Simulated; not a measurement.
## BaZnF4 (P4/nbm) at 2 levels of theory

One geometry, relaxed with PBE; plane waves with PAW potentials, scalar-relativistic. No spin polarisation. Gaps are the least over mesh and band path; pressure is positive in compression.

```yaml
crystal:
  lattice:
    - [6.14940, 0.00000, 0.00000]
    - [0.00000, 6.14940, 0.00000]
    - [0.00000, 0.00000, 5.42460]
  atoms:
    - { symbol: Ba, position: [0.00000, 0.00000, 0.00000] }
    - { symbol: Ba, position: [0.50000, 0.50000, 0.00000] }
    - { symbol: Zn, position: [0.50000, 0.00000, 0.50000] }
    - { symbol: Zn, position: [0.00000, 0.50000, 0.50000] }
    - { symbol: F, position: [0.66863, 0.83137, 0.73636] }
    - { symbol: F, position: [0.83137, 0.33137, 0.73636] }
    - { symbol: F, position: [0.33137, 0.16863, 0.73636] }
    - { symbol: F, position: [0.16863, 0.66863, 0.73636] }
    - { symbol: F, position: [0.66863, 0.16863, 0.26364] }
    - { symbol: F, position: [0.83137, 0.66863, 0.26364] }
    - { symbol: F, position: [0.33137, 0.83137, 0.26364] }
    - { symbol: F, position: [0.16863, 0.33137, 0.26364] }
```

```tsv
level	cutoff (eV)	k mesh	gap (eV)	pressure (GPa)
PBE	420	4×4×4	5.21	0.0
```

Q: What comes out on the same cell with PBEsol?

A:
| level | cutoff (eV) | k mesh | gap (eV) | pressure (GPa) |
| --- | --- | --- | --- | --- |
| PBEsol | 420 | 4×4×4 | 5.08 | -3.3 |

Spin-orbit coupling matters for the bands of heavy elements and is left out.

It was reached by relaxing an invented guess, and it needn't be the stable form of this composition.

Wall time of the runs with 12 atoms in the input, where recorded: PBE cell relaxation (2 runs), 46 s to 2 min each; PBEsol single point, 2 min; PBE single point, 2 min. They ran on one thread of Arm Neoverse V1. Launch command: `dft run input.yaml --threads 1 --pin off --max-ram 2560MiB --backend cpu --events-out ev --progress --plain --runs-dir out`. This isn't a like-for-like benchmark. The hosts were shared, so the times are rough. The program was a development build.
